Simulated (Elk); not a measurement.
**Core levels through a slab: Rh (111), 5 layers**

The slab, cut from the fcc crystal, was relaxed on PAW files and then solved with all electrons:

```xyz
5
Lattice="2.7090 0.0000 0.0000 -1.3545 2.3461 0.0000 0.0000 0.0000 21.8475" Properties=species:S:1:pos:R:3 pbc="T T T"
Rh    2.0317    0.3910    6.5470
Rh   -0.6772    1.9550    8.7184
Rh    0.6772    1.1730   10.9238
Rh    2.0317    0.3910   13.1291
Rh   -0.6772    1.9550   15.3005
```

All numbers are PBE results (scalar-relativistic) from Elk 11.2.3 (with local patches), with a Γ-centred 12×12×1 k mesh, Fermi–Dirac smearing of 0.08 eV, R·Kmax = 7, lmax = 8, sphere radii Rh 2.42 bohr, no spin polarisation. Methods: all-electron APW+lo with Dirac cores.

Elk's basis wasn't converged run by run.

Kohn–Sham Rh 3d5/2 levels count as depth below the Fermi level.

| atom | height (Å) | level (eV) | sphere charge (e) |
| --- | --- | --- | --- |
| Rh1 | 0.00 | 294.57 | 43.473 |
| Rh2 | 2.17 | 295.03 | 43.566 |
| Rh3 | 4.38 | 294.99 | 43.566 |

Task: What work function follows from the Coulomb potential in the vacuum?

Result: 5.37 eV.

Cost: of two timed runs behind this (inputs of 3 to 5 atoms), the shorter took 22 s of wall time and the longer 55 s, on 2 threads of AMD EPYC 7R43 (Zen 3). Launch command: `OMP_NUM_THREADS=2 elk`. The hosts were shared with other jobs, which can slow a run.
